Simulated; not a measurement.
Method: DFT PBE, scalar-relativistic, plane waves, PAW. Cutoff 420 eV, Γ-centred meshes of about 0.25 Å⁻¹ or finer for metals and 0.3 Å⁻¹ for insulators (2π included), Gaussian smearing. No spin polarisation.

All energies are static (0 K, no zero-point motion).

Two relaxed structures of Nb₂PdS₅:

A.

```xyz
16
Lattice="1.7387 -6.8790 0.0000 1.7387 6.8790 0.0000 0.0000 0.0000 15.4902" Properties=species:S:1:pos:R:3 pbc="T T T"
Nb    1.7387   -3.9227    9.4036
Nb    1.7387   -3.9227   13.8317
Nb    1.7387    3.9227    6.0866
Nb    1.7387    3.9227    1.6585
Pd    1.7387    2.4556   11.6176
Pd    1.7387   -2.4556    3.8725
S     1.7387    1.2131   13.6589
S     1.7387    1.2131    9.5763
S     1.7387   -2.7622   11.6176
S     1.7387    4.5708    8.5871
S     1.7387    4.5708   14.6482
S     1.7387   -1.2131    1.8312
S     1.7387   -1.2131    5.9138
S     1.7387    2.7622    3.8725
S     1.7387   -4.5708    6.9031
S     1.7387   -4.5708    0.8420
```

B.

```xyz
16
Lattice="2.3804 -5.9260 0.0000 2.3804 5.9260 0.0000 0.0000 0.0000 12.4258" Properties=species:S:1:pos:R:3 pbc="T T T"
Nb    2.3804    4.5893   11.5748
Nb    2.3804    4.5893    7.0639
Nb    2.3804   -4.5893    5.3619
Nb    2.3804   -4.5893    0.8510
Pd    2.3804   -3.2656    9.3193
Pd    2.3804    3.2656    3.1064
S     2.3804   -5.0619   10.9643
S     2.3804   -5.0619    7.6744
S     2.3804   -1.8922   11.4721
S     2.3804   -1.8922    7.1666
S     2.3804    5.0619    4.7514
S     2.3804    5.0619    1.4615
S     2.3804    1.8922    5.2592
S     2.3804    1.8922    0.9537
S     2.3804    3.2325    9.3193
S     2.3804   -3.2325    3.1064
```

**Question.** Which would you expect to be lower, and how large is the difference?

**Answer.** A is lower, by 207 meV/atom. A has space group Cmcm (No. 63), 23.2 Å³/atom and no gap on its mesh; B has space group Cmcm (No. 63), 21.9 Å³/atom and no gap. Counting S atoms around Nb and Pd (those within 1.25 times the shortest such distance or 1.15 times the sum of covalent radii, 1.27 where that leaves under three), A has Nb 6, Pd 4 and B has Nb 5, Pd 6. Both come from trial cells of a structure search, whose lowest cell (C2/m, 19.5 Å³/atom) lies 74 meV/atom below the lower of the two.

No dispersion correction is applied, so the spacing and binding between layers, chains or molecules are poorly described (Cmcm at 23.2 Å³/atom), and this can change margins and order among such cells. The zero gap of Cmcm at 23.2 Å³/atom may come from the functional, which often closes small gaps, or the cell may be a true semimetal. Trial moments fell under 0.15 μB along the way in Cmcm; another start might hold them. Cells relaxed within their symmetry can be saddle points. Some structure types and database cells were kept out of the candidates from the start, so a known form may be missing.

Wall-clock times with 16 atoms in the input, where recorded: PBE single point (4 runs), 1.9 to 2 min each on one thread; PBE cell relaxation (3 runs), 69 s to 17 min each on 1 to 4 threads. They ran on Arm Neoverse V2. Launch command of the longest: `dft run input.yaml --threads 1 --pin off --max-ram 2560MiB --backend cpu --events-out ev --progress --plain --runs-dir out`. The times give a sense of scale, and aren't a controlled comparison. The hosts were shared with other jobs. The program was a development build.
